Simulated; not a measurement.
## Two states of RbFeF₃

```xyz
5
Lattice="4.1250 0.0000 0.0000 0.0000 4.1250 0.0000 0.0000 0.0000 4.1250" Properties=species:S:1:pos:R:3 pbc="T T T"
Fe    0.0000    0.0000    0.0000
F     2.0625    0.0000    0.0000
F     0.0000    2.0625    0.0000
F     0.0000    0.0000    2.0625
Rb    2.0625    2.0625    2.0625
```

Method: PBE, with U_eff = 5.86 eV on Fe d (all-electron-ortho-atomic projectors); PAW, plane waves to 420 eV, 6×6×6 Γ-centred mesh, fermi-dirac occupations (width 0.1 eV), atoms fixed.

State A: Fe1 up (collinear spin). State B: no moments (collinear spin).

Task: Compare the two self-consistent states.

Result: State A is lower by 417.9 meV an atom at zero smearing.

```
state  free energy (meV/atom)  largest moment in a small sphere (μB)  net moment (μB/cell)  gap on mesh (eV)  pressure (GPa)  largest force (eV/Å)
    A                     0.0                                   3.48                  4.00              3.95             8.0                  0.00
    B                   417.9                                   0.00                  0.00              4.34            -0.8                  0.00
```

Origin: a known structure type with other elements, at an estimated volume, so it need not be a known compound. Caveats: gaps of Fe, Co and Ni magnets come out low on these datasets.

Of two timed runs behind this (inputs of 5 atoms), the shorter took 26 s of wall time and the longer 71 s, on one thread (processor not recorded). The program was a development build.
